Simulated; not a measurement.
CsCl in the zincblende structure (r2SCAN geometry), in the program:

```cif
data_structure
_symmetry_space_group_name_H-M 'F-43m'
_symmetry_Int_Tables_number 216
_cell_length_a 7.8113
_cell_length_b 7.8113
_cell_length_c 7.8113
_cell_angle_alpha 90.000
_cell_angle_beta 90.000
_cell_angle_gamma 90.000
_cell_volume 476.61
loop_
_atom_site_label
_atom_site_type_symbol
_atom_site_symmetry_multiplicity
_atom_site_Wyckoff_symbol
_atom_site_fract_x
_atom_site_fract_y
_atom_site_fract_z
_atom_site_occupancy
Cs1 Cs 4 a 0.00000 0.00000 0.00000 1
Cl1 Cl 4 d 0.25000 0.25000 0.75000 1
```

G0W0@PBE with 448 empty bands, a screening cutoff of 140 eV and a 4×4×4 mesh (PAW, contour deformation) gives 7.069 eV over the mesh points, from a PBE gap of 4.331 eV; it sums over 456 bands with 459 plane waves in the screening and a wave cutoff of 420 eV. G0W0 values are finite-basis, finite-mesh values. No spin polarisation. The prototype was imposed, so other structures may be more stable.

**Question.** Another run gave a Kohn-Sham gap of 4.934 eV and a G0W0 gap of 7.401 eV, summing over 456 bands with 459 plane waves in the screening and a wave cutoff of 500 eV. What was changed?

**Answer.** Starting point r2SCAN, with them a wave cutoff of 500 eV. The Kohn-Sham gap has moved while bands and screening basis stay; the higher wave cutoff is that of a meta-GGA.

**Question.** Estimate the gap with potentials of the kind norm-conserving, with them a wave cutoff of 789 eV.

**Answer.** 7.071 eV (+0.002 eV), from a Kohn-Sham gap of 4.331 eV.

**Question.** Estimate the gap with frequency model Godby-Needs pole.

**Answer.** 7.035 eV (-0.034 eV), from a Kohn-Sham gap of 4.331 eV.

**Question.** Estimate the gap with starting point LDA.

**Answer.** 7.047 eV (-0.022 eV), from a Kohn-Sham gap of 4.096 eV.

Spin-orbit coupling is left out.

Timing: 5 timed runs behind this (inputs of 2 atoms) needed 3.3 to 4.7 min of wall time each (median 4.1 min), on 2 threads of Arm Neoverse V2. Launch command: `dft run input.yaml --threads 2 --pin off --max-ram 3686MiB --backend cpu --events-out ev --progress --plain --runs-dir out`. The hosts were shared with other jobs. The program was a development build.
